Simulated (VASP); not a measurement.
BaCu:

```xyz
2
Lattice="0.0000 2.9876 2.9876 2.9876 0.0000 2.9876 2.9876 2.9876 0.0000" Properties=species:S:1:pos:R:3 pbc="T T T"
Ba    0.0000    0.0000    0.0000
Cu    2.9876    2.9876    2.9876
```

The cell was built by a generator and needn't be a form met in nature.

Base run:

* Program: VASP 6.6.1
* Functional: PBEsol
* Potentials or basis: VASP PAW PBE potentials, release 64 (Ba_sv, Cu)
* Cutoff: 520 eV
* k mesh: 8 × 8 × 8
* Occupations: fermi-dirac, width 0.05 eV
* Spin: no spin polarisation

Its results: pressure 9.0 GPa.

Problem. The run is repeated on the same cell with these changes: functional from PBEsol to PBE. What comes out?

Solution. Pressure 11.9 GPa.

PBE binds less tightly than PBEsol, so the same cell stands under more pressure.

Caveats: the PAW data sets were made with another functional, which shifts forces and pressure a little (some runs).

Wall time of the runs with 2 atoms in the input: PBE band structure, 81 s; PBEsol band structure, 81 s. They ran on one MPI rank of Intel Xeon Platinum 8488C (Sapphire Rapids). This isn't a like-for-like benchmark. The hosts were shared, so the times are rough.
